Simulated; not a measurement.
Runs of the program on TePd. Symmetry: P-6m2, No. 187, hexagonal system. The conventional cell has a = 4.035 Å, b = 4.035 Å, c = 3.938 Å, α = 90.00°, β = 90.00°, γ = 120.00°. Pd (site symmetry -6m2) has 6 Te at 3.05 Å as nearest neighbours. Around Te (site symmetry -6m2) lie 6 Pd at 3.05 Å. Measurements of this composition are mostly on another form, of space group No. 194.

| level | pressure (GPa) | relaxed volume (Å³/atom) |
| --- | --- | --- |
| PBE+D3(BJ)+ATM | 0.0 | 22.11 |
| PBE+D3(BJ) | 0.0 | 21.96 |
| PBE+D4 | 0.0 | (a) |
| PBE | 0.0 | 22.99 |

Alike in all rows: task relaxation of cell and atoms; potentials or basis all-electron LAPW, scalar-relativistic; no spin polarisation; cell relaxed; k mesh 8 × 8 × 7; smearing fermi-dirac 0.05 eV; basis error allowed 0.001 eV/atom.

Problem. Estimate the missing entries.

Solution. (a) 22.08.

Caveats: the volume moved by over 15 %.

Not every run made on this cell is shown here.

Run times: 4 timed runs behind this (inputs of 2 atoms) took 3.3 to 4.1 min of wall time each, on one thread of Intel Xeon at 2.5 GHz (Skylake/Cascade Lake). The hosts were shared with other jobs. The program was a development build.
